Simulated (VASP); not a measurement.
Set up this calculation in VASP 6.6.1, as the native input.

| Item | Value |
| --- | --- |
| Task | relaxation of the atoms |
| Functional | PBE |
| Potentials or basis | VASP PAW PBE potentials, release 64 (N) |
| Cutoff | 520 eV |
| k mesh | 1 × 1 × 1 |
| Occupations | gaussian, width 0.01 eV |
| Spin | no spin polarisation |
| Dipole correction | no |
| Further INCAR settings | ALGO = Normal; EDIFF = 1e-06; IBRION = 2; EDIFFG = -0.001; NSW = 80 |

The structure of N2 lies in POSCAR:

```
N
1.0
   11.0000000000      0.0000000000      0.0000000000
    0.0000000000     11.5000000000      0.0000000000
    0.0000000000      0.0000000000     12.0000000000
N
2
Direct
    0.5000000000      0.5000000000      0.4541666667
    0.5000000000      0.5000000000      0.5458333333
```

These files were run (other wordings do the same):

INCAR

```
SYSTEM = N
PREC = Accurate ; ENCUT = 520
EDIFF = 1E-6 ; ISMEAR = 0
SIGMA = 0.01 ; LREAL = .False.
LASPH = .True. ; NELM = 100
ALGO = Normal ; ISIF = 2
LWAVE = .False. ; LCHARG = .False.
GGA = PE ; IBRION = 2
NSW = 80 ; EDIFFG = -0.001
```

KPOINTS

```
Automatic mesh
0
Gamma
  1 1 1
  0 0 0
```

Potentials or basis: VASP PAW PBE potentials, release 64 (N).

Command:

```bash
$ cat potpaw_PBE.64/N/POTCAR > POTCAR
$ mpirun -np 1 vasp_gam > vasp.out
```

Results of the run:

The energy gained by relaxing is 6.8 meV/atom, the ionic steps are 14 and the gap between the frontier levels is 8.07 eV.

Caveat: the standard files for N, O and F lose accuracy on very short bonds.

Wall time 6.4 min on 1 thread of Intel(R) Xeon(R) Platinum 8488C (Sapphire Rapids) (shared host), peak memory 1.2 GiB.
